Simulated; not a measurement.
# Os: what the functional changes, part 2 of 2

How much do pressure and electronic structure of Os hang on the functional? The cell is held and solved under LDA, PBEsol, r²SCAN. Some runs scale the volume too.

Several functionals; a cell built from a prototype (sc type), not taken from measurement. The steps go on from the part before.

### Step 7. PBEsol, PAW

File input.yaml:

```yaml
crystal:
  lattice:
    - [2.5574094138, 0.0, 0.0]
    - [0.0, 2.5574094138, 0.0]
    - [0.0, 0.0, 2.5574094138]
  atoms:
    - { symbol: Os, position: [0.0, 0.0, 0.0] }
kpoints:
  mp_grid: { grid: [15, 15, 15] }
  band_path:
    path:
      - [0.0, 0.0, 0.0]
      - [0.0, 0.5, 0.0]
      - [0.5, 0.5, 0.0]
      - [0.0, 0.0, 0.0]
      - [0.5, 0.5, 0.5]
      - [0.0, 0.5, 0.0]
      - [0.5, 0.5, 0.5]
      - [0.5, 0.5, 0.0]
    npoints: 5
scf:
  occupations: { method: fermi_dirac, width: 0.05 }
hamiltonian:
  xc: pbesol
  pseudopotentials: { kind: paw }
output:
  forces: true
  stress: true
  eigenvalues: true
  efg: { contact_densities: true }
```

The run is started by

```
> dft run input.yaml --threads 1 --pin off --max-ram 2048MiB --backend cpu --events-out ev --progress --plain --runs-dir out
```

Log, shortened:

```text
Os: output.efg is read without spin–orbit coupling, which moves field gradients at and beside such atoms by some per cent and up to a factor of two; PAW files take it under magnetization.noncollinear and magnetization.spin_orbit
[...]
Pseudopotentials: kind: paw
Pseudopotential: Os, paw, valence charge 16, recommended cutoff 420 eV (normal)
Functional definition: PBEsol
[...]
Crystal: 1 atoms, lattice volume = 16.726 Å³
Basis set: ecut = 420 eV, 341 PW (Γ), exchange–correlation on 36×36×36 points (8 copies of the dense FFT grid, shifted against one another)
Bands: 12, of which v1, the nominal top of the filled ones, is band 8 counted from 1 (7 counted from 0)
Symmetry: 48 space group operations
Space group: Pm-3m (ITA 221), of the structure as read, at distance tolerance 2.6e-5 Å
k-points: 120 of 3375
[...]
NSCF: frozen V_eff on 36 k-points
SCF converged after 6 iterations
Free energy (F): -11249.419080 eV
[...]
E sigma→0 (E₀):  -11249.413534 eV
Entropy (-TS):   -0.011092 eV (-11.092 meV/atom)
Fermi energy:    20.844976 eV
[...]
--- Forces (eV/Å), atoms counted from 1 ---
  atom   1  Os    -0.00000000    -0.00000000     0.00000000
[...]
--- Stress (GPa, compression-positive) ---
       -8.724179      -0.000000       0.000000
       -0.000000      -8.724179       0.000000
        0.000000       0.000000      -8.724179
  P = ⅓ Tr σ = -8.7242 GPa (-87.242 kbar)
--- PAW observables at the nuclei: V_zz in 10²¹ V/m², potentials from the cell's mean, atoms counted from 1 ---
  atom   1  Os V_zz =    -0.000000   η = 0.0000   by run symmetry: forbidden
            electrostatic potential = -15464.113001 V   contact ρ = 10298657.567988 e/Å³
--- Band table (eV; the first three rows and the last of 120) ---
  k-point 0: bands = ["-65.4796", "-24.4177", "-24.4177", "-24.4177", "11.3798", "14.9230", "14.9230", "23.1334", "23.1334", "23.1334", "35.9338", "35.9338"]
[...]
```

Wall time 3.8 s (1 thread of Arm Neoverse V1, shared host); peak memory 0.34 GiB.

This run gives: pressure -8.72 GPa; no gap.

### Step 8. PBEsol, LAPW, volume × 0.96

File input.yaml:

```yaml
crystal:
  lattice:
    - [2.5228455901, 0.0, 0.0]
    - [0.0, 2.5228455901, 0.0]
    - [0.0, 0.0, 2.5228455901]
  atoms:
    - { symbol: Os, position: [0.0, 0.0, 0.0] }
kpoints:
  mp_grid: { grid: [15, 15, 15] }
scf:
  occupations: { method: fermi_dirac, width: 0.05 }
hamiltonian:
  xc: pbesol
  pseudopotentials: { kind: all_electron, lapw: { basis_error: 0.00025 } }
output:
  forces: true
  stress: true
  eigenvalues: true
```

The run is started by

```
> dft run input.yaml --threads 1 --pin off --max-ram 2048MiB --backend cpu --events-out ev --progress --plain --runs-dir out
```

Log, shortened:

```text
LAPW: plane waves up to 10.211 Å⁻¹, error target 2.5e-4 eV per atom; small_component_spin mean_spin; Os in spheres of 1.261 Å, 46 of its electrons in bands, Dirac shells []
[...]
Pseudopotentials: kind: all_electron
Pseudopotential: Os, LAPW, valence charge 46, Koelling and Harmon's equation, gaussian nucleus
Functional definition: PBEsol
[...]
Crystal: 1 atoms, lattice volume = 16.057 Å³
Basis set: ecut = 397.25631478551 eV, 257 PW (Γ), exchange–correlation at level 2
Bands: 28, of which v1, the nominal top of the filled ones, is band 23 counted from 1 (22 counted from 0)
Symmetry: 48 space group operations
Space group: Pm-3m (ITA 221), of the structure as read, at distance tolerance 2.5e-5 Å
k-points: 120 of 3375
[...]
SCF iter   1: F=—  HF=-469290.875416 eV  |F-HF|=—  |Δ(HF+E_count)|=         —  Δρ=2.51e-2  dr2=3.68e-2  ethr=7.95e-5  ⟨swp⟩=3.0  Hψ=21098  notcnv=0
[...]
the basis was enlarged: its passes take 575.8 KiB over the memory plan, 1 of 1 planned eigensolver slots
[...]
SCF iter   7: F=-469290.820116 eV  HF=-469290.820116 eV  |F-HF|=1.16e-10  |Δ(HF+E_count)|=   2.68e-8  Δρ=2.02e-6  dr2=2.70e-10  ethr=5.70e-11  ⟨swp⟩=2.3  Hψ=9799  notcnv=0
[...]
SCF converged after 7 iterations
Free energy (F): -469290.820116 eV
[...]
E sigma→0 (E₀):  -469290.814804 eV
Entropy (-TS):   -0.010626 eV (-10.626 meV/atom)
Fermi energy:    27.805436 eV
[...]
--- Forces (eV/Å), atoms counted from 1 ---
  atom   1  Os     0.00000000    -0.00000000     0.00000000
[...]
--- Stress (GPa, compression-positive) ---
        2.832236      -0.000000       0.000000
       -0.000000       2.832236       0.000000
        0.000000       0.000000       2.832236
  P = ⅓ Tr σ = 2.8322 GPa (28.322 kbar)
--- Band table (eV; the first three rows and the last of 120) ---
[...]
```

Run time: 27 s. Hardware: 1 thread of Arm Neoverse V1, shared host; peak memory 0.43 GiB.

Result: pressure 2.83 GPa; no gap.

### Step 9. PBEsol, PAW, volume × 0.96

input.yaml, as its differences from that of step 8:

```diff
@@ -13,3 +13,3 @@
   xc: pbesol
-  pseudopotentials: { kind: all_electron, lapw: { basis_error: 0.00025 } }
+  pseudopotentials: { kind: paw }
 output:
@@ -18 +18,2 @@
   eigenvalues: true
+  efg: { contact_densities: true }
```

The run is started by

```
> dft run input.yaml --threads 1 --pin off --max-ram 2048MiB --backend cpu --events-out ev --progress --plain --runs-dir out
```

Log, shortened:

```text
Os: output.efg is read without spin–orbit coupling, which moves field gradients at and beside such atoms by some per cent and up to a factor of two; PAW files take it under magnetization.noncollinear and magnetization.spin_orbit
[...]
Pseudopotentials: kind: paw
Pseudopotential: Os, paw, valence charge 16, recommended cutoff 420 eV (normal)
Functional definition: PBEsol
[...]
Crystal: 1 atoms, lattice volume = 16.057 Å³
Basis set: ecut = 420 eV, 305 PW (Γ), exchange–correlation on 36×36×36 points (8 copies of the dense FFT grid, shifted against one another)
Bands: 12, of which v1, the nominal top of the filled ones, is band 8 counted from 1 (7 counted from 0)
Symmetry: 48 space group operations
Space group: Pm-3m (ITA 221), of the structure as read, at distance tolerance 2.5e-5 Å
k-points: 120 of 3375
[...]
SCF converged after 6 iterations
Free energy (F): -11249.432283 eV
[...]
E sigma→0 (E₀):  -11249.426972 eV
Entropy (-TS):   -0.010621 eV (-10.621 meV/atom)
Fermi energy:    21.954177 eV
[...]
--- Forces (eV/Å), atoms counted from 1 ---
  atom   1  Os    -0.00000000    -0.00000000     0.00000000
[...]
--- Stress (GPa, compression-positive) ---
        2.848749       0.000000       0.000000
       -0.000000       2.848749       0.000000
        0.000000       0.000000       2.848749
  P = ⅓ Tr σ = 2.8487 GPa (28.487 kbar)
--- PAW observables at the nuclei: V_zz in 10²¹ V/m², potentials from the cell's mean, atoms counted from 1 ---
  atom   1  Os V_zz =    -0.000000   η = 0.0000   by run symmetry: forbidden
            electrostatic potential = -15465.509521 V   contact ρ = 10298671.006521 e/Å³
--- Band table (eV; the first three rows and the last of 120) ---
  k-point 0: bands = ["-64.4306", "-23.3200", "-23.3200", "-23.3200", "12.1577", "15.6973", "15.6973", "24.3995", "24.3995", "24.3995", "37.3157", "37.3157"]
[...]
```

It took 3.2 s on 1 thread of Arm Neoverse V1, shared host; peak memory 0.33 GiB.

In short: pressure 2.85 GPa; no gap.

### Step 10. r²SCAN, LAPW

File input.yaml:

```yaml
crystal:
  lattice:
    - [2.5574094138, 0.0, 0.0]
    - [0.0, 2.5574094138, 0.0]
    - [0.0, 0.0, 2.5574094138]
  atoms:
    - { symbol: Os, position: [0.0, 0.0, 0.0] }
kpoints:
  mp_grid: { grid: [15, 15, 15] }
  band_path:
    path:
      - [0.0, 0.0, 0.0]
      - [0.0, 0.5, 0.0]
      - [0.5, 0.5, 0.0]
      - [0.0, 0.0, 0.0]
      - [0.5, 0.5, 0.5]
      - [0.0, 0.5, 0.0]
      - [0.5, 0.5, 0.5]
      - [0.5, 0.5, 0.0]
    npoints: 5
scf:
  occupations: { method: fermi_dirac, width: 0.05 }
hamiltonian:
  xc: r2scan
  pseudopotentials: { kind: all_electron, lapw: { basis_error: 0.00025 } }
output:
  forces: true
  stress: true
  eigenvalues: true
```

The run is started by

```
> dft run input.yaml --threads 1 --pin off --max-ram 2048MiB --backend cpu --events-out ev --progress --plain --runs-dir out
```

Log, shortened:

```text
LAPW: plane waves up to 10.035 Å⁻¹, error target 2.5e-4 eV per atom; small_component_spin mean_spin; Os in spheres of 1.279 Å, 46 of its electrons in bands, Dirac shells []
[...]
Pseudopotentials: kind: all_electron
Pseudopotential: Os, LAPW, valence charge 46, Koelling and Harmon's equation, gaussian nucleus
Functional definition: r2SCAN
[...]
Crystal: 1 atoms, lattice volume = 16.726 Å³
Basis set: ecut = 383.63581173773247 eV, 257 PW (Γ), exchange–correlation at level 3
Bands: 28, of which v1, the nominal top of the filled ones, is band 23 counted from 1 (22 counted from 0)
Symmetry: 48 space group operations
Space group: Pm-3m (ITA 221), of the structure as read, at distance tolerance 2.6e-5 Å
k-points: 120 of 3375
[...]
SCF iter   1: F=—  HF=-469477.322323 eV  |F-HF|=—  |Δ(HF+E_count)|=         —  Δρ=2.09e-2  dr2=2.77e-2  dr2_τ=9.58e-1  ethr=5.99e-5  ⟨swp⟩=3.1  Hψ=21171  notcnv=0
[...]
the basis was enlarged: its passes take 5.5 MiB over the memory plan, 1 of 1 planned eigensolver slots
[...]
SCF iter   8: F=-469477.365897 eV  HF=-469477.365897 eV  |F-HF|=1.05e-9  |Δ(HF+E_count)|=   3.26e-9  Δρ=3.47e-7  dr2=1.63e-11  dr2_τ=2.37e-9  ethr=8.84e-12 (applied; sched 6.73e-12)  ⟨swp⟩=3.0  Hψ=10278  notcnv=0
[...]
NSCF: frozen V_eff on 36 k-points
SCF converged after 8 iterations
Free energy (F): -469477.365897 eV
[...]
E sigma→0 (E₀):  -469477.360789 eV
Entropy (-TS):   -0.010215 eV (-10.215 meV/atom)
Fermi energy:    26.483333 eV
[...]
--- Forces (eV/Å), atoms counted from 1 ---
  atom   1  Os    -0.00000000    -0.00000000     0.00000000
[...]
--- Stress (GPa, compression-positive) ---
       -5.796769       0.000000       0.000000
        0.000000      -5.796769       0.000000
        0.000000       0.000000      -5.796769
  P = ⅓ Tr σ = -5.7968 GPa (-57.968 kbar)
--- Band table (eV; the first three rows and the last of 120) ---
[...]
```

Wall time 38 s (1 thread of Arm Neoverse V1, shared host); peak memory 0.51 GiB.

This run gives: pressure -5.80 GPa; no gap.

### Step 11. r²SCAN, PAW

input.yaml, as its differences from that of step 10:

```diff
@@ -24,3 +24,3 @@
   xc: r2scan
-  pseudopotentials: { kind: all_electron, lapw: { basis_error: 0.00025 } }
+  pseudopotentials: { kind: paw }
 output:
@@ -29 +29,6 @@
   eigenvalues: true
+  efg: { contact_densities: true }
+  write_density: true
+  write_potential: true
+  elf: true
+  volumetric_format: npy
```

The run is started by

```
> dft run input.yaml --threads 1 --pin off --max-ram 2048MiB --backend cpu --events-out ev --progress --plain --runs-dir out
```

Log, shortened:

```text
Os: output.efg is read without spin–orbit coupling, which moves field gradients at and beside such atoms by some per cent and up to a factor of two; PAW files take it under magnetization.noncollinear and magnetization.spin_orbit
[...]
Pseudopotentials: kind: paw
Pseudopotential: Os, paw, valence charge 16, recommended cutoff 500 eV (meta_gga)
Functional definition: r2SCAN
[...]
Crystal: 1 atoms, lattice volume = 16.726 Å³
Basis set: ecut = 500 eV, 437 PW (Γ), exchange–correlation on 80×80×80 points (64 copies of the dense FFT grid, shifted against one another)
Bands: 12, of which v1, the nominal top of the filled ones, is band 8 counted from 1 (7 counted from 0)
Symmetry: 48 space group operations
Space group: Pm-3m (ITA 221), of the structure as read, at distance tolerance 2.6e-5 Å
k-points: 120 of 3375
[...]
NSCF: frozen V_eff on 36 k-points
SCF converged after 6 iterations
Free energy (F): -11396.025239 eV
[...]
E sigma→0 (E₀):  -11396.020129 eV
Entropy (-TS):   -0.010221 eV (-10.221 meV/atom)
Fermi energy:    20.871734 eV
[...]
--- Forces (eV/Å), atoms counted from 1 ---
  atom   1  Os    -0.00000000    -0.00000000     0.00000000
[...]
--- Stress (GPa, compression-positive) ---
       -5.834047       0.000000       0.000000
        0.000000      -5.834047       0.000000
        0.000000       0.000000      -5.834047
  P = ⅓ Tr σ = -5.8340 GPa (-58.340 kbar)
--- PAW observables at the nuclei: V_zz in 10²¹ V/m², potentials from the cell's mean, atoms counted from 1 ---
  atom   1  Os V_zz =    -0.000000   η = 0.0000   by run symmetry: forbidden
            electrostatic potential = -15464.202882 V   contact ρ = 10306977.309225 e/Å³
--- Band table (eV; the first three rows and the last of 120) ---
  k-point 0: bands = ["-67.4702", "-25.7758", "-25.7758", "-25.7758", "11.0963", "14.6170", "14.6170", "23.2344", "23.2344", "23.2344", "36.7754", "36.7754"]
[...]
```

Run time: 6.4 s. Hardware: 1 thread of Arm Neoverse V1, shared host; peak memory 0.39 GiB.

In short: pressure -5.83 GPa; no gap.

### Step 12. Comparison

| run | pressure (GPa) | SCF cycles, all passes |
| --- | --- | --- |
| LDA, LAPW | -13.27 | 6 |
| LDA, PAW | -13.28 | 6 |
| LDA, LAPW, volume × 1.04 | -22.08 | 6 |
| LDA, PAW, volume × 1.04 | -22.10 | 6 |
| PBEsol, LAPW | -8.73 | 7 |
| PBEsol, PAW | -8.72 | 6 |
| PBEsol, LAPW, volume × 0.96 | 2.83 | 7 |
| PBEsol, PAW, volume × 0.96 | 2.85 | 6 |
| r²SCAN, LAPW | -5.80 | 8 |
| r²SCAN, PAW | -5.83 | 6 |

### Step 13. Outcome

The summary covers parts 1 to 2.

| quantity | value |
| --- | --- |
| pressure, LDA (LAPW) | -13.27 GPa |
| pressure, PBEsol (LAPW) | -8.73 GPa |
| pressure, r²SCAN (LAPW) | -5.80 GPa |
| pressure, LDA, LAPW, volume × 1.04 | -22.08 GPa |
| pressure, PBEsol, LAPW, volume × 0.96 | 2.83 GPa |

In words: LAPW pressures run LDA (-13.3 GPa) < PBEsol (-8.7 GPa) < r²SCAN (-5.8 GPa); a lower pressure means a smaller equilibrium volume. A straight line through the two PBEsol volumes puts zero pressure near 16.22 Å³/atom. Over the pairs set side by side here (LDA, LDA, PBEsol, PBEsol, r²SCAN), PAW stays within 0.04 GPa of LAPW. Spin-orbit coupling is left out, though the cell holds Os; in elements this heavy it can shift bands and gaps by tenths of an eV.
